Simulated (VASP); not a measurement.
The system is YSb.

```
Y Sb
1.0
     3.80231    0.00000    0.00000
     0.00000    3.80231    0.00000
     0.00000    0.00000    3.80231
Y Sb
1 1
Direct
  0.50000 0.50000 0.50000
  0.00000 0.00000 0.00000
```

The cell was built by a generator and needn't be a form met in nature.

```yaml
Program: VASP 6.6.1
Task: relaxation of cell and atoms
Functional: RPBE
Potentials_or_basis: VASP PAW PBE potentials, release 64 (Y_sv, Sb)
Cutoff: 600 eV
k_mesh: 7 × 7 × 7
Occupations: gaussian, width 0.05 eV
Spin: no spin polarisation
```

At the start: pressure 1.9 GPa; volume 27.49 Å³/atom.

Q: Where does the relaxation end?

A: Over 3 steps the energy falls by 5.1 meV/atom and the volume is 28.35 Å³/atom (+3.1 %); space group Pm-3m (No. 221, to 0.05 Å).

Step by step:
| step | energy change (eV) | largest force (eV/Å) | pressure (GPa) | volume (Å³) |
| --- | --- | --- | --- | --- |
| 1 | 0.0000 | 0.0000 | 1.93 | 54.97 |
| 2 | -0.0073 | 0.0000 | -0.92 | 57.65 |
| 3 | -0.0101 | 0.0000 | 0.05 | 56.70 |

Final structure:
```yaml
crystal:
  lattice:
    - [3.84167, 0.00000, 0.00000]
    - [0.00000, 3.84167, 0.00000]
    - [0.00000, 0.00000, 3.84167]
  atoms:
    - { symbol: Y, position: [0.50000, 0.50000, 0.50000] }
    - { symbol: Sb, position: [0.00000, 0.00000, 0.00000] }
```

Caveat: the PAW data sets were made with another functional, which shifts forces and pressure a little.

Run time: the RPBE cell relaxation behind this (2 atoms in its input) took 2.1 min of wall time on one MPI rank of AMD EPYC 7R43 (Zen 3). The command was `mpirun -np 1 vasp_std > vasp.out`. The host was shared with other jobs.
